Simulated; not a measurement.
# TiSe₂ (CdI2-type structure)

Method: r²SCAN, scalar-relativistic; no spin polarisation; PAW, 500 eV, Γ-centred 12×12×6 mesh, 0.05 eV Gaussian smearing; PAW files: the program's generated set soft_2.

```
CELL_PARAMETERS angstrom
3.56075 0.00000 0.00000
-1.78037 3.08370 0.00000
0.00000 0.00000 6.33092
ATOMIC_POSITIONS crystal
Ti 0.00000 0.00000 0.00000
Se 0.33333 0.66667 0.23990
Se 0.66667 0.33333 0.76010
```

The compound is reported in the structure type of the start.

At this volume the pressure is -0.08 GPa.

The cell has space group P-3m1 (read at 0.01 Å). In it the stress is -0.09, -0.09, -0.05, 0.00, 0.00, 0.00 GPa and the largest force component 0.002 eV/Å. Each change below starts from this cell, without further relaxation. Stress is in GPa, positive in compression, in the order xx, yy, zz, yz, xz, xy; energies are counted from the cell above and are free energies with the smearing's entropy, which match forces and stress in a metal.

Problem. One atom was moved along a Cartesian axis, and these forces appeared. Which atom, and about how far?
| atom | Fx (eV/Å) | Fy | Fz |
| --- | --- | --- | --- |
| Ti1 | 0.000 | 0.029 | 0.003 |
| Se2 | 0.000 | 0.045 | -0.001 |
| Se3 | 0.000 | -0.074 | -0.001 |

Solution. Atom 3 (Se) is moved by 0.02 Å along y; the energy changes by 0.7 meV per cell.

Problem. A single strain component, atoms carried along, gave the stress 0.47, -0.50, 0.07, -1.86, 0.00, 0.00. Which component, and about how large?

Solution. An engineering strain of 3 % in yz; the energy changes by 12.2 meV per cell.

Problem. All atoms and the cell are disturbed at random:
```xyz
3
Lattice="3.4967 -0.0011 -0.0110 -1.7493 3.0697 0.0362 -0.0195 0.0630 6.4438" Properties=species:S:1:pos:R:3 pbc="T T T"
Ti   -0.0096   -0.0371   -0.0189
Se    0.0378    2.0543    1.5386
Se    1.6997    1.1144    4.9492
```
Give the energy change, the stress and the forces.

Solution. 35.1 meV per cell; stress 3.31, 2.00, 2.11, -0.37, -1.25, 0.40 GPa.
```tsv
atom	Fx (eV/Å)	Fy	Fz
Ti1	0.051	0.181	0.324
Se2	-0.214	-0.129	0.190
Se3	0.163	-0.052	-0.514
```

The structure is built of weakly bound layers, and this functional has no dispersion term, so their spacing and all that hangs on it (volume, the soft elastic constants, low modes, dielectric constants) are poorly given.

Cost: 4 timed runs behind this (r2SCAN single point; inputs of 3 atoms) needed 8.8 to 28 s of wall time each, on 4 threads of AMD EPYC 7R43 (Zen 3). Launch command: `dft run input.yaml --threads 4 --pin off --max-ram 7168MiB --backend cpu --events-out ev --progress --plain --runs-dir out`. The hosts were shared, so the times are rough. The program was a development build.
